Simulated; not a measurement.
CuCl in the wurtzite structure, relaxed with r2SCAN: 6 runs in a plane-wave code, each a calculation of independent-particle optics. Space group P6_3mc (No. 186), hexagonal; conventional cell a = 3.763 Å, c = 6.269 Å, 19.22 Å³ an atom. Cu has 4 Cl at 2.30–2.33 Å; Cl has 4 Cu at 2.30–2.33 Å. These are computed values for a spin-unpolarised cell that may be hypothetical; none is a measurement.

```
Cu Cl
1.0
     3.76305    0.00000    0.00000
    -1.88152    3.25890    0.00000
     0.00000    0.00000    6.26916
Cu Cl
2 2
Direct
  0.33333 0.66667 0.00412
  0.66667 0.33333 0.50412
  0.33333 0.66667 0.37088
  0.66667 0.33333 0.87088
```

On meshes this coarse, single peaks can be features of the mesh. No local fields, no excitons; the zone sum runs over the cells of the mesh, and ε∞ includes the bands left out of the spectrum. Up to four peaks are listed, those above 15 % of the tallest and inside the complete range; the four can differ from row to row. Rows marked drawn have settings drawn at random (some not listed).

| functional | k mesh | broadening (eV) | scissors (eV) | range (eV) | settings | direct gap on the mesh before scissors (eV) | ε∞ xx | ε∞ yy | ε∞ zz | complete up to (eV) | tallest peaks of mean ε₂ (eV) |
| --- | --- | --- | --- | --- | --- | --- | --- | --- | --- | --- | --- |
| PBE | 6×6×4 | 0.1 | 0.00 | 0–12 | chosen | 0.63 | 5.36 | 5.36 | 5.65 | 12.0 | 6.25 7.55 8.35 10.70 |
| PBE | 6×6×4 | 0.1 | 1.82 (to HSE06) | 0–12 | chosen | 0.63 | 4.22 | 4.22 | 4.38 | 12.0 | 8.05 9.40 10.20 11.05 |
| r2SCAN | 6×6×2 | 0.15 | 1.50 | 0–10 | drawn | 1.01 | 3.95 | 3.95 | 4.08 | 10.0 | 7.05 8.15 9.50 |
| r2SCAN | 6×6×2 | 0.25 | 0.00 | 0.5–10 | drawn | 1.01 | 4.63 | 4.63 | 4.83 | 10.0 | 5.60 6.60 8.00 9.00 |

Q: Estimate from these rows what the further settings give.
```csv
functional,k mesh,broadening (eV),scissors (eV),range (eV),settings
PBE,6×6×4,0.03,0.30,0–20,drawn
r2SCAN,6×6×4,0.1,0.00,0–12,chosen
```

A:

| functional | k mesh | broadening (eV) | scissors (eV) | range (eV) | settings | direct gap on the mesh before scissors (eV) | ε∞ xx | ε∞ yy | ε∞ zz | complete up to (eV) | tallest peaks of mean ε₂ (eV) |
| --- | --- | --- | --- | --- | --- | --- | --- | --- | --- | --- | --- |
| PBE | 6×6×4 | 0.03 | 0.30 | 0–20 | drawn | 0.63 | 5.07 | 5.07 | 5.32 | 20.0 | 6.55 7.85 8.65 11.00 |
| r2SCAN | 6×6×4 | 0.1 | 0.00 | 0–12 | chosen | 1.01 | 4.62 | 4.62 | 4.82 | 12.0 | 6.65 7.95 8.95 11.30 |

Timing: 6 timed runs behind this (inputs of 4 atoms) took 23 to 64 s of wall time each (median 32 s), on 4 threads of Arm Neoverse V2. Launch command: `dft run input.yaml --threads 4 --pin off --max-ram 3686MiB --backend cpu --events-out ev --progress --plain --runs-dir out`. The hosts were shared, and the program was a development build.
